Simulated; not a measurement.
## YbSi₂Ni₂: reading a single point

```
Ni Yb Si
1.0
     0.00000    3.84011    0.00000
     3.84011    0.00000    0.00000
     1.92006    1.92006   -4.55751
Ni Yb Si
2 1 2
Direct
  0.75000 0.25000 0.50000
  0.25000 0.75000 0.50000
  0.00000 0.00000 0.00000
  0.37100 0.37100 0.25800
  0.62900 0.62900 0.74200
```

Level: PBE, no spin polarisation; 420 eV; 6×6×6 Γ-centred mesh; fermi-dirac occupations (width 0.1234 eV); the program, fixed geometry.

Task: Is the cell too large or too small?

Result: The pressure is 18.4 GPa (compression positive), so with the atoms held at these fractions the cell would first expand. The principal stresses 17.6, 17.6, 19.9 GPa differ, so its shape would change too.

Task: What is the formation energy?

Result: -0.65 eV an atom against the elements' usual phases (free molecules for gases, crystals otherwise, with no correction for O₂ or N₂), so it is bound against them; other compounds may still compete. Relaxing would lower it.

Task: Metal or insulator?

Result: It is a metal, with about 3.9 states/eV a cell as the mean within 0.25 eV of the Fermi level, mostly Ni d (32 %), Yb f (25 %) and Si p (20 %).

Task: Which element gives electrons and which takes them?

Result: Bader charges in e: Yb +1.39, Si +0.03, Ni -0.73. In the mean Yb gives up most and Ni takes most.

Task: Which atom feels the largest force, and which way?

Result: The largest is on Si4 (and as large on other atoms): 0.73 eV/Å, components (0.00, 0.00, 0.73). It makes 120° with the line to a nearest neighbour, Ni1 at 2.21 Å.

Origin: a known structure type with other elements, at an estimated volume, so it need not be a known compound. Caveats: no spin polarisation, so a magnetic state may lie lower; atoms or cell far from equilibrium; f levels without a U or exact exchange are poorly placed.

Time and hardware: the run behind this (5 atoms in its input) took 51 s on one thread (processor not recorded). The program was a development build.
